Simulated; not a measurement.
**PaRh$_{3}$: settings compared**

Input:

```yaml
crystal:
  lattice:
    - [4.031061, 0.0, 0.0]
    - [0.0, 4.031061, 0.0]
    - [0.0, 0.0, 4.031061]
  atoms:
    - { symbol: Rh, position: [0.0, 0.5, 0.5] }
    - { symbol: Rh, position: [0.5, 0.0, 0.5] }
    - { symbol: Rh, position: [0.5, 0.5, 0.0] }
    - { symbol: Pa, position: [0.0, 0.0, 0.0] }
  symmetry: { tolerance: 0.0003 }
kpoints:
  mp_grid: { grid: [5, 5, 5], shift: [0, 0, 0] }
magnetization:
  spin_polarized: false
scf:
  occupations: { method: fermi_dirac }
hamiltonian:
  pseudopotentials: { kind: paw }
  xc: r2scan
basis:
  ecutwfc: 500
output:
  forces: true
  stress: true
  eigenvalues: true
```

Run with:

```bash
dft run input.yaml --threads 1 --pin off --max-ram 2560MiB --backend cpu --events-out ev --progress --plain --runs-dir out
```

Origin of the cell: a known structure type with other elements, at an estimated volume, so it need not be a known compound.

The smearing width isn't typed, so it takes its default of 0.1 eV.

Output of this run (shortened):

```
SCF iter   1: F=—  HF=-32913.685222 eV  Δρ=1.64e-1  dr2=2.36e1  dr2_τ=7.34e-1
SCF iter   2: F=—  HF=-32906.756428 eV  Δρ=2.95e-2  dr2=4.59e-1  dr2_τ=4.47e-1
SCF iter   3: F=—  HF=-32907.106162 eV  Δρ=1.75e-2  dr2=1.49e-1  dr2_τ=1.01e-2
SCF iter   4: F=—  HF=-32907.142832 eV  Δρ=5.20e-3  dr2=2.18e-2  dr2_τ=1.11e-3
SCF iter   5: F=—  HF=-32907.132099 eV  Δρ=3.01e-3  dr2=7.95e-3  dr2_τ=3.53e-4
[… 3 lines left out …]
SCF iter   9: F=—  HF=-32907.132694 eV  Δρ=1.05e-4  dr2=1.03e-5  dr2_τ=7.19e-7
SCF iter  10: F=—  HF=-32907.132691 eV  Δρ=4.85e-5  dr2=1.90e-6  dr2_τ=1.64e-7
SCF iter  11: F=—  HF=-32907.132691 eV  Δρ=2.85e-5  dr2=7.63e-7  dr2_τ=1.92e-8
SCF iter  12: F=—  HF=-32907.132691 eV  Δρ=1.31e-5  dr2=1.69e-7  dr2_τ=1.70e-9
SCF iter  13: F=-32907.132691 eV  HF=-32907.132691 eV  Δρ=3.94e-6  dr2=1.26e-8  dr2_τ=4.81e-10
SCF 1 converged in 13 iterations: F = -32907.132691 eV  dr2 = 1.26e-8
SCF converged after 13 iterations
Free energy (F): -32907.132691 eV
Harris-Foulkes:  -32907.132691 eV  (|F-HF|=2.18e-10)
Internal energy: -32907.013723 eV  (E = F + TS)
E sigma→0 (E₀):  -32907.073207 eV
Entropy (-TS):   -0.118968 eV (-29.742 meV/atom)
Fermi energy:    21.496241 eV
--- Per-component energies (eV) ---
  E_band       = -256.699641
  E_kinetic    = 1976.986159
  E_local      = -5567.290961  (includes V_loc(G=0)·N_el)
  E_nonlocal   = 1252.445838
  E_hartree    = 2036.991303
  E_xc         = -874.439472
  E_vxc        = -1143.501729  (∫ρ·V_xc dr)
  E_paw        = -23296.974472  (= ΣΔE_a)
  E_vpaw       = -924.180469  (= ΣTr[D̂ρ^β])
  E_aug_tail   = 0.001769  (compensation charges beyond the density's cutoff)
  E_vtau       = 74.861334  (kinetic-family band-sum trace: ∫τ·v_τ [+ j·A + Jᵃ·Aᵃ] dr)
  E_ewald      = -8433.820953
  E_core_change = -0.912933  (= ΣΔE_core)
  E_smearing   = -0.118968  (= −TS)
  Σ components = -32907.132691   (vs F -32907.132691, Δ=0.00e0)
--- Forces (eV/Å), atoms counted from 1 ---
  atom   1  Rh     0.000000     0.000000     0.000000
  atom   2  Rh     0.000000    -0.000000    -0.000000
  atom   3  Rh     0.000000     0.000000    -0.000000
  atom   4  Pa    -0.000000     0.000000     0.000000
  max |Σ_I F_I| component: 0.0 eV/Å
--- Stress (GPa, compression-positive) ---
       -0.421228       0.000000       0.000000
        0.000000      -0.421228       0.000000
        0.000000       0.000000      -0.421228
  P = ⅓ Tr σ = -0.4212 GPa (-4.212 kbar)
```

The same input was run again with these changes:

1. `scf.eigensolver.kind` default → davidson; `basis.precision` default → f64; `scf.mixing.algorithm` default → msr1; `scf.mixing.beta` default → 0.7
2. `basis.xc_grid` default → 2; `basis.ecutrho_ratio` default → 9; `scf.occupations.width` default → 0.3
3. `basis.ecutwfc` 500 → "400 eV"
4. `basis.ecutwfc` 500 → "600 eV"; `scf.occupations.method` fermi_dirac → cold; `scf.occupations.width` default → 0.01; `magnetization` { spin_polarized: false } → { spin_polarized: true } (starts: ferro); typed moments: Rh1 2, Rh2 2, Rh3 2, Pa4 1

```
 run        end  SCF iterations  P (GPa)  max force component (eV/Å)  moment (μB)  ΔE(σ→0) (meV/atom)
base  converged              13    -0.42                       0.000            –                   0
   1  converged              12    -0.42                       0.000            –                0.00
   2  converged              11     0.85                       0.000            –               -2.99
   3  converged              14    -0.41                       0.000            –                2.97
   4  converged              20    -0.14                       0.000         0.40                1.73
```

Energies are compared only where functional, datasets, charge and starting cell are the same.

Not properties of the system: run 2 (too coarse or loose: `scf.occupations.width` = 0.3).

Caveats of the base run: no moments, though an odd count or open d shells may carry them; no spin-orbit coupling, though heavy elements are present; the k mesh is coarse if the cell is a metal.

Run 2: wide smearing.
Run 3: the cutoff lies below the datasets' advice.
Run 4: a starting moment was lost; one start, so the magnetic state may not be the lowest; typed moments were cut to what the open shells hold.

The base run ran for 9.3 s on 1 thread of Arm Neoverse V2, on a shared host, peak memory 0.41 GiB, from the program's own first density.
